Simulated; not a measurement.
Method: DFT PBE, scalar-relativistic, plane waves, PAW. Settings: cutoff 420 eV, Γ-centred meshes spaced at most about 0.3 Å⁻¹, and about 0.25 Å⁻¹ or finer for metals (2π included), Gaussian smearing. No spin polarisation.

All energies are static (0 K, no zero-point motion).

Problem. Order these relaxed structures of TiBMoC2 by energy, lowest first, with the energy over the lowest of them.
1.

```cif
data_structure
_symmetry_space_group_name_H-M 'P3m1'
_symmetry_Int_Tables_number 156
_cell_length_a 2.9738
_cell_length_b 2.9738
_cell_length_c 6.6972
_cell_angle_alpha 90.000
_cell_angle_beta 90.000
_cell_angle_gamma 120.000
_cell_volume 51.29
loop_
_atom_site_label
_atom_site_type_symbol
_atom_site_symmetry_multiplicity
_atom_site_Wyckoff_symbol
_atom_site_fract_x
_atom_site_fract_y
_atom_site_fract_z
_atom_site_occupancy
Ti1 Ti 1 a 0.00000 0.00000 0.21067 1
B1 B 1 c 0.66667 0.33333 0.91677 1
Mo1 Mo 1 b 0.33333 0.66667 0.63883 1
C1 C 1 b 0.33333 0.66667 0.35382 1
C2 C 1 a 0.00000 0.00000 0.87991 1
```

2.

```cif
data_structure
_symmetry_space_group_name_H-M 'Pmm2'
_symmetry_Int_Tables_number 25
_cell_length_a 2.9374
_cell_length_b 4.8206
_cell_length_c 5.9983
_cell_angle_alpha 90.000
_cell_angle_beta 90.000
_cell_angle_gamma 90.000
_cell_volume 84.94
loop_
_atom_site_label
_atom_site_type_symbol
_atom_site_symmetry_multiplicity
_atom_site_Wyckoff_symbol
_atom_site_fract_x
_atom_site_fract_y
_atom_site_fract_z
_atom_site_occupancy
Ti1 Ti 1 d 0.50000 0.50000 0.85419 1
B1 B 1 b 0.00000 0.50000 0.58334 1
Mo1 Mo 1 d 0.50000 0.50000 0.31162 1
C1 C 2 g 0.00000 0.34332 0.09080 1
```

3.

```cif
data_structure
_symmetry_space_group_name_H-M 'I-4m2'
_symmetry_Int_Tables_number 119
_cell_length_a 3.0979
_cell_length_b 3.0979
_cell_length_c 9.6941
_cell_angle_alpha 90.000
_cell_angle_beta 90.000
_cell_angle_gamma 90.000
_cell_volume 93.03
loop_
_atom_site_label
_atom_site_type_symbol
_atom_site_symmetry_multiplicity
_atom_site_Wyckoff_symbol
_atom_site_fract_x
_atom_site_fract_y
_atom_site_fract_z
_atom_site_occupancy
Ti1 Ti 2 a 0.00000 0.00000 0.00000 1
B1 B 2 c 0.00000 0.50000 0.25000 1
Mo1 Mo 2 d 0.50000 0.00000 0.25000 1
C1 C 4 e 0.50000 0.50000 0.07574 1
```

Solution. 1 (0 meV/atom), 3 (12 meV/atom), 2 (724 meV/atom). Forms: cell 1 P3m1; cell 3 I-4m2; cell 2 Pmm2. Cell 3 holds C–C pairs (shortest 1.47 Å); cell 2 holds C–C pairs (shortest 1.51 Å) (bonds between like non-metal atoms; other contacts aren't counted). All come from invented guesses. Even the lowest of the cells shown lies +0.13 eV/atom against the elements.

The k mesh leaves some 4 meV/atom of noise in the energy of each metallic cell. Weakly bound directions are ill-defined at this level, which has no dispersion term (Pmm2), and this can change margins and order among such cells. Cells relaxed within their symmetry can be saddle points. Some types were kept out of the candidates beforehand, so the set may lack a known form.
